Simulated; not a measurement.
## Al₃InAs₄: vibrational free energy, entropy and heat capacity

These are results of an electronic-structure code, DFT PBE, scalar-relativistic, plane waves, PAW, not measurements. Plane waves to 420 eV; Γ-centred k mesh 8×4×4; fixed occupations. No spin polarisation. Phonons by linear response, acoustic sum rule imposed.

Equilibrium structure at this level:
```
CELL_PARAMETERS angstrom
4.12666 0.00000 0.00000
0.00000 4.12972 5.83907
0.00000 -4.12972 5.83907
ATOMIC_POSITIONS crystal
Al 0.00000 0.99995 0.99995
Al 0.50000 0.50045 0.99928
Al 0.50000 0.99928 0.50045
In 0.00000 0.50077 0.50077
As 0.00000 0.89122 0.36965
As 0.50000 0.36368 0.36368
As 0.00000 0.36965 0.89122
As 0.50000 0.87501 0.87501
```

The cell was found from a structure generator's guess, not taken from experiment. The q mesh is coarse, so values between its points are rough.

Force constants from linear response on a 2×1×1 q mesh, interpolated to a fine mesh.

Phonon density of states, in bins of 10 cm⁻¹:
(bin centre (cm⁻¹), share of modes (%)): (-5, 0.0), (5, 0.1), (15, 0.2), (25, 0.9), (35, 1.4), (45, 3.0), (55, 2.6), (65, 2.9), (75, 3.4), (85, 5.3), (95, 4.1), (105, 3.6), (115, 3.7), (125, 3.2), (135, 1.5), (145, 1.1), (155, 1.5), (165, 2.2), (175, 3.5), (185, 5.2), (195, 0.7), (205, 3.9), (215, 3.4), (225, 3.9), (235, 1.3), (245, 0.0), (255, 0.0), (265, 0.0), (275, 0.0), (285, 0.0), (295, 2.9), (305, 5.2), (315, 7.9), (325, 9.9), (335, 5.2), (345, 3.9), (355, 1.5), (365, 1.0)

(1) How much zero-point energy does an atom carry?

(2) How large are the vibrational entropy and heat capacity at 300 K?

(3) Tabulate them against temperature.

Results:

(1) 37.8 meV.

(2) S = 3.77 k_B and C_V = 2.73 k_B per atom, 91 % of the Dulong–Petit value.

(3)
| T (K) | F_vib (meV/atom) | S (k_B/atom) | C_V (k_B/atom) |
| --- | --- | --- | --- |
| 100 | 33.3 | 1.29 | 1.62 |
| 200 | 15.8 | 2.72 | 2.45 |
| 300 | -12.4 | 3.77 | 2.73 |
| 400 | -48.5 | 4.57 | 2.84 |
| 500 | -90.7 | 5.21 | 2.89 |
| 600 | -138.0 | 5.74 | 2.93 |
| 700 | -189.5 | 6.20 | 2.95 |
| 800 | -244.6 | 6.59 | 2.96 |
| 900 | -302.9 | 6.94 | 2.97 |
| 1000 | -364.1 | 7.25 | 2.97 |

Run time: the PBE phonon run behind this took 11 min of wall time on 4 threads of Intel Xeon Platinum 8259CL (Skylake/Cascade Lake), with a peak memory of 3.5 GiB. The command was `dft run input.yaml --threads 4 --pin off --max-ram 8192MiB --backend cpu --events-out ev --progress --plain --runs-dir out`. The host was shared, and the program was a development build.
